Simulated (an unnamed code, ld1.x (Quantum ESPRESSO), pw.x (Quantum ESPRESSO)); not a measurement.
# Equation-of-state test of one TM potential (Hf (Z = 72))

Hf (Z = 72), norm-conserving Troullier–Martins (Kleinman–Bylander form), made with ld1.x (Quantum ESPRESSO) 7.5 (PBEsol, scalar-relativistic). Core [Xe] 4f14, reference 5d2 6s2 6p0. Waves: 6s (bound): rc 3.00 bohr; 6p (bound, empty): rc 3.70 bohr; 5d (bound): rc 3.05 bohr. Local part: all-electron potential smoothed inside 2.55 bohr (lloc = -1). Core correction: Bessel-smoothed model core inside 2.05 bohr.

Crystal test: diamond Hf in pw.x 7.5, no spin, 8³ k-points, Fermi–Dirac smearing 0.01 Ry, cutoffs 50/200 Ry. The reference is all-electron LAPW (unnamed code) with the same functional, mesh and smearing; V0 and B0 come from Birch–Murnaghan fits to the pressures at five volumes. Errors are pseudo minus all-electron; Δ is the rms difference of the E(V) curves that follow from these fits, minima aligned, over ±6 % about the mean V0. Mesh and smearing are coarse, so the numbers serve the comparison and aren't converged zero-temperature values; the lattice is a test structure that the element need not adopt.

| V (Å³/atom) | P all-electron (GPa) | P pseudo (GPa) |
| --- | --- | --- |
| 30.927 | 1.57 | 0.13 |
| 31.741 | 0.75 | -0.54 |
| 32.555 | -0.01 | -1.18 |
| 33.369 | -0.72 | -1.79 |
| 34.183 | -1.39 | -2.38 |

All-electron: a0 = 6.385 Å (V0 = 32.54 Å³/atom), B0 = 29.5 GPa.

Pseudopotential: mean pressure error (GPa): -1.19; a0 (Å): 6.288; a0 error (%): -1.52; B0 error (%): -12.6; Δ (meV/atom): 9.0. The largest radius (3.70 bohr) exceeds half the bond length (2.61 bohr), so the spheres overlap, which is one possible source of error among others. This is a poor potential for the solid. Note: ghost state, extra bound levels that the all-electron valence spectrum of the same l lacks: s at -1.24 eV. A true bound ghost makes a file unfit for plane-wave use. Atomic configuration tests: 1 of 7 tests not solved or not reliable. The logarithmic derivative shows an extra or strongly shifted pseudo pole above the reference energy (s near -0.11 Ry, p near 1.59 Ry).

**Question.** At the middle volume, how do free energy and pressure move when the wave cutoff is lowered (ecutrho kept at four times it)?

**Answer.**

| cutoff (Ry) | shift of F (meV/atom) | shift of P (GPa) |
| --- | --- | --- |
| 22 | +5.7 | -0.24 |
| 30 | +1.1 | -0.01 |
| 40 | +0.2 | -0.00 |

The run at the middle volume (29 k-points, 8 iterations) took about 7.3 s on one core of a shared host (Intel(R) Xeon(R) 6975P-C, 192 threads, 378 GiB, load 60).
